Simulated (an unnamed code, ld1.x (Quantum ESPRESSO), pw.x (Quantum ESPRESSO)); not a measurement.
## iron (Fe): does the ultrasoft potential hold in the solid?

ld1.x (Quantum ESPRESSO) 7.5 input, shortened:

```
&input
   title='Fe', zed=26., rel=1, dft='PBE', iswitch=3,
   config='[Ar] 3d7 4s1 4p0'
 /
 &inputp
   pseudotype=3, tm=.true., lloc=-1, rcloc=1.70,
   nlcc=.false.
 /
6
4S  1  0   1.00   0.00  2.00  2.55  0.0
4S  1  0   0.00   0.05  2.00  2.55  0.0
4P  2  1   0.00   0.00  2.25  2.55  0.0
4P  2  1   0.00   1.20  2.25  2.55  0.0
3D  3  2   7.00   0.00  1.60  2.00  0.0
3D  3  2   0.00   0.10  1.60  2.00  0.0
 &test
   configts(1)='3d7 4s1 4p0'
 /
```

Atomic tests: cutoffs needed: 25 Ry and 40 Ry (the cutoffs (Ry, on a coarse ladder) from which the occupation-weighted sum of valence levels, in a spherical-Bessel basis at the reference potential, stays within 10 and 1 mRy of its value at 400 Ry); ghost test: no extra level below or beside the all-electron valence levels (s, p, d, f tested) (spherical-Bessel basis up to 400 Ry, 20 bohr box); configuration tests: 1 of 7 tests not solved or not reliable.

Crystal test: bcc Fe in pw.x 7.5, no spin, 17³ k-points, Fermi–Dirac smearing 0.01 Ry, cutoffs 50/600 Ry. The reference is all-electron LAPW (unnamed code) with the same functional, mesh and smearing; V0 and B0 come from Birch–Murnaghan fits to the pressures at five volumes. Errors are pseudo minus all-electron; Δ is the rms difference of the E(V) curves that follow from these fits, minima aligned, over ±6 % about the mean V0. Mesh and smearing are coarse, so the numbers serve the comparison and aren't converged zero-temperature values; the lattice is a test structure that the element need not adopt. Spin polarisation and strong correlation are left out, which matters for this element.

```json
{"V (Å³/atom)": "10.018", "P all-electron (GPa)": "15.66", "P pseudo (GPa)": "17.39"}
{"V (Å³/atom)": "10.281", "P all-electron (GPa)": "7.54", "P pseudo (GPa)": "9.32"}
{"V (Å³/atom)": "10.545", "P all-electron (GPa)": "0.48", "P pseudo (GPa)": "2.29"}
{"V (Å³/atom)": "10.809", "P all-electron (GPa)": "-5.65", "P pseudo (GPa)": "-3.79"}
{"V (Å³/atom)": "11.072", "P all-electron (GPa)": "-10.97", "P pseudo (GPa)": "-9.05"}
```

All-electron: a0 = 2.765 Å (V0 = 10.56 Å³/atom), B0 = 260.5 GPa.

Pseudopotential: mean pressure error (GPa): +1.82; a0 (Å): 2.771; a0 error (%): +0.24; B0 error (%): -4.0; Δ (meV/atom): 4.2. The largest radius (2.55 bohr) exceeds half the bond length (2.26 bohr), so the spheres overlap, which is one possible source of error among others. Atomic configuration tests: 1 of 7 tests not solved or not reliable.

Q: At the middle volume, how do free energy and pressure move when the wave cutoff is lowered (ecutrho held at 600 Ry)?

A:

```json
{"cutoff (Ry)": "22", "shift of F (meV/atom)": "+398.1", "shift of P (GPa)": "-42.72"}
{"cutoff (Ry)": "30", "shift of F (meV/atom)": "+30.5", "shift of P (GPa)": "+0.10"}
{"cutoff (Ry)": "40", "shift of F (meV/atom)": "+7.3", "shift of P (GPa)": "-0.80"}
```

Input at the middle volume:

```
&control
  calculation='scf', prefix='x', pseudo_dir='./', outdir='./tmp', tstress=.true., disk_io='low'
/
&system
  ibrav=0, nat=1, ntyp=1, ecutwfc=50, ecutrho=600, nbnd=11,
  occupations='smearing', smearing='fd', degauss=0.01
/
&electrons
  conv_thr=1e-09, mixing_beta=0.4, electron_maxstep=70
/
ATOMIC_SPECIES
Fe 1.0 Fe.UPF
CELL_PARAMETERS angstrom
  -1.38142994 1.38142994 1.38142994
  1.38142994 -1.38142994 1.38142994
  1.38142994 1.38142994 -1.38142994
ATOMIC_POSITIONS crystal
Fe 0.0000 0.0000 0.0000
K_POINTS automatic
17 17 17 0 0 0
```

```bash
pw.x < Fe.scf.in > Fe.scf.out
```

Lines of the output:

```
Message from routine setup:
     using ibrav=0 with symmetry is DISCOURAGED, use correct ibrav instead
     lattice parameter (alat)  =       4.5216  a.u.
     unit-cell volume          =      71.1612 (a.u.)^3
     number of electrons       =         8.00
     number of Kohn-Sham states=           11
     kinetic-energy cutoff     =      50.0000  Ry
     charge density cutoff     =     600.0000  Ry
     scf convergence threshold =      1.0E-09
     Exchange-correlation= PBE
     number of k points=   165  Fermi-Dirac smearing, width (Ry)=  0.0100
     iteration #  1     ecut=    50.00 Ry     beta= 0.40
     total energy              =     -41.36806484 Ry
     estimated scf accuracy    <       0.43928928 Ry
     iteration #  2     ecut=    50.00 Ry     beta= 0.40
     total energy              =     -41.46679877 Ry
     estimated scf accuracy    <       0.01953486 Ry
     iteration #  3     ecut=    50.00 Ry     beta= 0.40
     total energy              =     -41.47101611 Ry
     estimated scf accuracy    <       0.00067572 Ry
     iteration #  4     ecut=    50.00 Ry     beta= 0.40
     total energy              =     -41.47128025 Ry
     estimated scf accuracy    <       0.00034071 Ry
     iteration #  5     ecut=    50.00 Ry     beta= 0.40
     total energy              =     -41.47136147 Ry
     estimated scf accuracy    <       0.00004035 Ry
     iteration #  6     ecut=    50.00 Ry     beta= 0.40
     total energy              =     -41.47138715 Ry
     estimated scf accuracy    <       0.00000058 Ry
     iteration #  7     ecut=    50.00 Ry     beta= 0.40
     total energy              =     -41.47138802 Ry
     estimated scf accuracy    <       0.00000364 Ry
     iteration #  8     ecut=    50.00 Ry     beta= 0.40
     total energy              =     -41.47138931 Ry
     estimated scf accuracy    <       0.00000017 Ry
     iteration #  9     ecut=    50.00 Ry     beta= 0.40
     total energy              =     -41.47138936 Ry
     estimated scf accuracy    <          1.8E-09 Ry
     iteration # 10     ecut=    50.00 Ry     beta= 0.40
     the Fermi energy is    14.8436 ev
!    total energy              =     -41.47138937 Ry
     estimated scf accuracy    <          2.0E-10 Ry
     smearing contrib. (-TS)   =      -0.01283474 Ry
     The total energy is F=E-TS. E is the sum of the following terms:
     one-electron contribution =       5.09992643 Ry
     hartree contribution      =       6.67935369 Ry
     xc contribution           =      -8.62784099 Ry
     ewald contribution        =     -44.60999377 Ry
     convergence has been achieved in  10 iterations
          total   stress  (Ry/bohr**3)                   (kbar)     P=       22.90
```

The 8 pw.x runs together took about 92 s on one core of a shared server CPU.
